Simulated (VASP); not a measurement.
# CdSe (P6_3mc) in VASP: further runs

Runs on CdSe. Level: PBE. Tasks: single point, relaxation of cell and atoms.

Everything below comes from runs of VASP 6.6.1. Logs are shortened: lines on timing, memory, paths and dates and some standing lists are left out, and cuts for length are marked.

**The experiment to reproduce.**

From a printed reference work, data compilation, for a bulk crystal of CdSe at 2 K: band gap 1.841 eV.

How close the calculation comes is told below.

## 1. The cell of the first run

Symmetry: P6_3mc, No. 186, hexagonal system. Conventional cell: a = 4.391 Å, b = 4.391 Å, c = 7.141 Å, α = 90.00°, β = 90.00°, γ = 120.00°. Cd (site symmetry 3m) has 4 Se at 2.69 Å within 3.5 Å. Se (site symmetry 3m) has 4 Cd at 2.69 Å within 3.5 Å.

## 2. Single point, PBE

Contents of INCAR:

```
PREC     = Accurate       # precision mode
ENCUT    = 500            # plane-wave cutoff, eV
EDIFF    = 1E-6           # SCF threshold, eV
ISMEAR   = 0              # smearing method
SIGMA    = 0.01           # smearing width, eV
LREAL    = F              # projectors in reciprocal space
LASPH    = T              # aspherical terms in the spheres
NELM     = 120            # most SCF steps
ALGO     = Normal         # electronic algorithm
ISIF     = 2              # what is computed and relaxed
LWAVE    = F              # write WAVECAR
LCHARG   = F              # write CHGCAR
GGA      = PE             # functional
NBANDS   = 26             # bands
GGA_COMPAT= F
```

Contents of KPOINTS:

```
regular mesh
0
Gamma
  4 4 3
```

Contents of POSCAR:

```
CdSe
1.0
    4.3908445649      0.0000000000      0.0000000000
   -2.1954222824      3.8025829373      0.0000000000
    0.0000000000      0.0000000000      7.1414589445
Cd Se
2 2
Direct
    0.3333333333      0.6666666667      0.0044889535
    0.6666666667      0.3333333333      0.5044889535
    0.3333333333      0.6666666667      0.3805110465
    0.6666666667      0.3333333333      0.8805110465
```

Potentials or basis: VASP PAW PBE potentials, release 64 (Cd, Se).

Command:

```sh
cat potpaw_PBE.64/Cd/POTCAR potpaw_PBE.64/Se/POTCAR > POTCAR
mpirun -np 1 vasp_std > vasp.out
```

OUTCAR:

```text
PREC = Accurate
   ENCUT = 500
   EDIFF = 1E-6
   ISMEAR = 0
   LREAL = F
   LASPH = T
   NELM = 120
   ISIF = 2
   GGA = PE

 ion  position               nearest neighbor table
   1  0.333  0.667  0.004-   4 2.69   4 2.69   4 2.69   3 2.69
   2  0.667  0.333  0.504-   3 2.69   3 2.69   3 2.69   4 2.69
   3  0.333  0.667  0.381-   2 2.69   2 2.69   2 2.69   1 2.69
   4  0.667  0.333  0.881-   1 2.69   1 2.69   1 2.69   2 2.69

  LATTYP: Found a hexagonal cell.
 ALAT       =     4.3908445649
 C/A-ratio  =     1.6264431225

  Lattice vectors:

 A1 = (   4.3908445649,   0.0000000000,   0.0000000000)
 A2 = (  -2.1954222824,   3.8025829373,   0.0000000000)
 A3 = (   0.0000000000,   0.0000000000,   7.1414589445)

Analysis of symmetry for initial positions (statically):
=====================================================================
 Subroutine PRICEL returns:
 Original cell was already a primitive cell.

 Routine SETGRP: Setting up the symmetry group for a
 hexagonal supercell.

 Subroutine GETGRP returns: Found 12 space group operations
 (whereof  6 operations were pure point group operations)
 out of a pool of 24 trial point group operations.

The static configuration has the point symmetry C_3v.
 The point group associated with its full space group is C_6v.

Analysis of symmetry for dynamics (positions and initial velocities):
=====================================================================
 Subroutine PRICEL returns:
 Original cell was already a primitive cell.

 Routine SETGRP: Setting up the symmetry group for a
 hexagonal supercell.

 Subroutine GETGRP returns: Found 12 space group operations
 (whereof  6 operations were pure point group operations)
 out of a pool of 24 trial point group operations.

The dynamic configuration has the point symmetry C_3v.
 The point group associated with its full space group is C_6v.

 Subroutine INISYM returns: Found 12 space group operations
 (whereof  6 operations are pure point group operations),
 and found     1 'primitive' translations

----------------------------------------------------------------------------------------

                                     Primitive cell

  volume of cell :     119.2377

  direct lattice vectors                    reciprocal lattice vectors
     4.390844565  0.000000000  0.000000000     0.227746618  0.131489571  0.000000000
    -2.195422282  3.802582937  0.000000000     0.000000000  0.262979142  0.000000000
     0.000000000  0.000000000  7.141458945     0.000000000  0.000000000  0.140027410

  length of vectors
     4.390844565  4.390844565  7.141458945     0.262979142  0.262979142  0.140027410

  position of ions in fractional coordinates (direct lattice)
     0.333333333  0.666666667  0.004488954
     0.666666667  0.333333333  0.504488954
     0.333333333  0.666666667  0.380511046
     0.666666667  0.333333333  0.880511046

  ion indices of the primitive-cell ions
   primitive index   ion index
                 1           1
                 2           2
                 3           3
                 4           4

----------------------------------------------------------------------------------------

 KPOINTS: regular mesh

Automatic generation of k-mesh.
 Grid dimensions read from file:
 generate k-points for:    4    4    3

 Generating k-lattice:

  Cartesian coordinates                     Fractional coordinates (reciprocal lattice)
     0.056936655  0.032872393  0.000000000     0.250000000 -0.000000000  0.000000000
     0.000000000  0.065744786  0.000000000     0.000000000  0.250000000  0.000000000
     0.000000000  0.000000000  0.046675803     0.000000000  0.000000000  0.333333333

  Length of vectors
     0.065744786  0.065744786  0.046675803

  Shift w.r.t. Gamma in fractional coordinates (k-lattice)
     0.000000000  0.000000000  0.000000000

 Subroutine IBZKPT returns following result:
 ===========================================

 Found      8 irreducible k-points:

 Following reciprocal coordinates:
            Coordinates               Weight
  0.000000  0.000000  0.000000      1.000000
  0.250000 -0.000000  0.000000      6.000000
  0.500000 -0.000000  0.000000      3.000000
  0.250000  0.250000  0.000000      6.000000
  0.000000  0.000000  0.333333      2.000000
  0.250000 -0.000000  0.333333     12.000000
  0.500000 -0.000000  0.333333      6.000000
  0.250000  0.250000  0.333333     12.000000
   k-points           NKPTS =      8   k-points in BZ     NKDIM =      8   number of bands    NBANDS=     26
   number of dos      NEDOS =    301   number of ions     NIONS =      4
   total plane-waves  NPLWV =  55296
   dimension x,y,z NGX =    32 NGY =   32 NGZ =   54
   dimension x,y,z NGXF=    64 NGYF=   64 NGZF=  108
   ions per type =               2   2
   NGX,Y,Z   is equivalent  to a cutoff of  12.12, 12.12, 12.57 a.u.
   NGXF,Y,Z  is equivalent  to a cutoff of  24.23, 24.23, 25.14 a.u.
 SYSTEM =  unknown system
   PREC   = accura    normal or accurate (medium, high low for compatibility)
   ISTART =      0    job   : 0-new  1-cont  2-samecut
   ICHARG =      2    charge: 1-file 2-atom 10-const
   ISPIN  =      1    spin polarized calculation?
   LNONCOLLINEAR =      F non collinear calculations
   LSORBIT =      F    spin-orbit coupling
   LASPH  =      T    aspherical Exc in radial PAW
   ENCUT  =  500.0 eV  36.75 Ry    6.06 a.u.   8.01  8.01 13.02*2*pi/ulx,y,z
   NELM   =    120;   NELMIN=  2; NELMDL= -5     # of ELM steps
   EDIFF  = 0.1E-05   stopping-criterion for ELM
   LREAL  =      F    real-space projection
   EDIFFG = 0.1E-04   stopping-criterion for IOM
   NSW    =      0    number of steps for IOM
   IBRION =     -1    ionic relax: 0-MD 1-quasi-New 2-CG
   NFREE  =      0    steps in history (QN), initial steepest desc. (CG)
   ISIF   =      2    stress and relaxation
   ISYM   =      2    0-nonsym 1-usesym 2-fastsym
   POTIM  = 0.5000    time-step for ionic-motion
   TEBEG  =    0.0;   TEEND  =   0.0 temperature during run
   PSTRESS=    0.0 pullay stress
   NELECT =      36.0000    total number of electrons
   NUPDOWN=      -1.0000    fix difference up-down
   EMIN   =  10.00;   EMAX   =-10.00  energy-range for DOS
   EFERMI =   0.00;   METHOD = LEGACY
   ISMEAR =     0;   SIGMA  =   0.01  broadening in eV -4-tet -1-fermi 0-gaus
   EFERMI_NEDOS =   21; number of points for ismear=-14 and -15
   IALGO  =     38    algorithm
   IMIX   =      4    mixing-type and parameters
     AMIX     =   0.40;   BMIX     =  1.00
     AMIX_MAG =   1.60;   BMIX_MAG =  1.00
  volume/ion in A,a.u.               =      29.81       201.16
  Fermi-wavevector in a.u.,A,eV,Ry     =   1.098258  2.075407 16.410952  1.206171
  Thomas-Fermi vector in A             =   2.234632
   LORBIT       =      0    0 simple, 1 ext, 2 COOP (PROOUT), +10 PAW based schemes
   GGA     = PE    functional components
   LHFCALC =     F    Hartree Fock is set to
   AEXX    =    0.0000 exact exchange contribution
   IVDW    =     0    specifies the selected vdW correction
   LEPSILON=     F    determine dielectric tensor
   LRPA    =     F    only Hartree local field effects (RPA)
 non-spin polarized calculation
 Gauss-broadening in eV      SIGMA  =   0.01
  energy-cutoff  :      500.00
  volume of cell :      119.24
 maximum number of plane-waves:      3044
   NGX = 17   NGY = 17   NGZ = 27

 number of electron      35.9999996 magnetization

 Free energy of the ion-electron system (eV)
  ---------------------------------------------------
  ext. energy  EPLUGINS =         0.00000000
  ---------------------------------------------------
  free energy    TOTEN  =       -10.94813663 eV

  energy without entropy =      -10.94813663  energy(sigma->0) =      -10.94813663

 E-fermi :   0.6166     XC(G=0):  -8.6115

 val. band max:        0.5151652308   @ k =   0.0000   0.0000   0.0000
 cond. band min:       1.0472998359   @ k =   0.0000   0.0000   0.0000
 fundamental gap:      0.5321346051
 Fermi energy:         0.6165636102

 k-point     1 :       0.0000    0.0000    0.0000
  band No.  band energies     occupation
      1     -11.7708      2.00000
      2     -11.4401      2.00000
      3      -7.2517      2.00000
      4      -7.2432      2.00000
      5      -7.2432      2.00000
      6      -7.1854      2.00000
[... 18 lines left out ...]
     25       7.4553      0.00000
     26       8.0294      0.00000

 k-point     2 :       0.2500   -0.0000    0.0000
  band No.  band energies     occupation
      1     -11.6236      2.00000
      2     -11.3794      2.00000
      3      -7.2093      2.00000
      4      -7.1982      2.00000
      5      -7.1301      2.00000
      6      -7.1174      2.00000
[... 18 lines left out ...]
     25       7.8177      0.00000
     26       8.4178      0.00000

 k-point     3 :       0.5000   -0.0000    0.0000
  band No.  band energies     occupation
      1     -11.4488      2.00000
      2     -11.3433      2.00000
      3      -7.1783      2.00000
      4      -7.1689      2.00000
      5      -7.0532      2.00000
      6      -7.0414      2.00000
[... 18 lines left out ...]
     25       8.3165      0.00000
     26       9.9392      0.00000

 k-point     4 :       0.2500    0.2500    0.0000
  band No.  band energies     occupation
      1     -11.4505      2.00000
      2     -11.3433      2.00000
      3      -7.1896      2.00000
      4      -7.1413      2.00000
      5      -7.0768      2.00000
      6      -7.0597      2.00000
[... 18 lines left out ...]
     25       7.9180      0.00000
     26       9.1136      0.00000

 k-point     5 :       0.0000    0.0000    0.3333
  band No.  band energies     occupation
      1     -11.6875      2.00000
      2     -11.5217      2.00000
      3      -7.2317      2.00000
      4      -7.2317      2.00000
      5      -7.2028      2.00000
      6      -7.2028      2.00000
[... 18 lines left out ...]
     25       7.0328      0.00000
     26       7.0328      0.00000

 k-point     6 :       0.2500   -0.0000    0.3333
  band No.  band energies     occupation
      1     -11.5600      2.00000
      2     -11.4375      2.00000
      3      -7.1898      2.00000
      4      -7.1788      2.00000
      5      -7.1488      2.00000
      6      -7.1383      2.00000
[... 18 lines left out ...]
     25       7.5815      0.00000
     26       8.1266      0.00000

 k-point     7 :       0.5000   -0.0000    0.3333
  band No.  band energies     occupation
      1     -11.4181      2.00000
      2     -11.3652      2.00000
      3      -7.1719      2.00000
      4      -7.1383      2.00000
      5      -7.1145      2.00000
      6      -7.0794      2.00000
[... 18 lines left out ...]
     25       8.4312      0.00000
     26       9.1765      0.00000

 k-point     8 :       0.2500    0.2500    0.3333
  band No.  band energies     occupation
      1     -11.4194      2.00000
      2     -11.3657      2.00000
      3      -7.1543      2.00000
      4      -7.1440      2.00000
      5      -7.1075      2.00000
      6      -7.0853      2.00000
[... 18 lines left out ...]
     25       8.0797      0.00000
     26       8.5918      0.00000

------------------------ aborting loop because EDIFF is reached ----------------------------------------

  FORCE on cell =-STRESS in cart. coord.  units (eV):
  Direction    XX          YY          ZZ          XY          YZ          ZX
  --------------------------------------------------------------------------------------
  -------------------------------------------------------------------------------------
  Total        0.1863401      0.1863401      0.1812943      0.0000000      0.0000000      0.0000000
  in kB        2.5038204      2.5038204      2.4360206      0.0000000      0.0000000      0.0000000
  external PRESSURE =       2.4812204 kB  Pullay stress =       0.0000000 kB

 VOLUME and BASIS-vectors are now :
 -----------------------------------------------------------------------------
  energy-cutoff  :      500.00
  volume of cell :      119.24
      direct lattice vectors                 reciprocal lattice vectors
     4.390844565  0.000000000  0.000000000     0.227746618  0.131489571  0.000000000
    -2.195422282  3.802582937  0.000000000     0.000000000  0.262979142  0.000000000
     0.000000000  0.000000000  7.141458945     0.000000000  0.000000000  0.140027410

 POSITION                                       TOTAL-FORCE (eV/Angst)
 -----------------------------------------------------------------------------------
     -0.00000      2.53506      0.03206        -0.000000      0.000000      0.000323
      2.19542      1.26753      3.60279         0.000000     -0.000000      0.000323
     -0.00000      2.53506      2.71740        -0.000000      0.000000     -0.000323
      2.19542      1.26753      6.28813        -0.000000      0.000000     -0.000323
 -----------------------------------------------------------------------------------
    total drift:                               -0.000000     -0.000000      0.000246

  FREE ENERGIE OF THE ION-ELECTRON SYSTEM (eV)
  ---------------------------------------------------
  free  energy   TOTEN  =       -10.9481366272 eV

  energy  without entropy=      -10.9481366272  energy(sigma->0) =      -10.94813663
```

Run time: 53 s. Hardware: 1 thread of Intel Xeon 8259CL, shared host; peak memory 0.23 GiB.

Results:

```yaml
Free_energy: -10.9481 eV
Pressure: 0.2 GPa
Band_gap_on_the_k_mesh: 0.53 eV
```

Caveat: semilocal functionals underestimate gaps, and a narrow one can read as zero.

(Continued in part 2 of 2.)
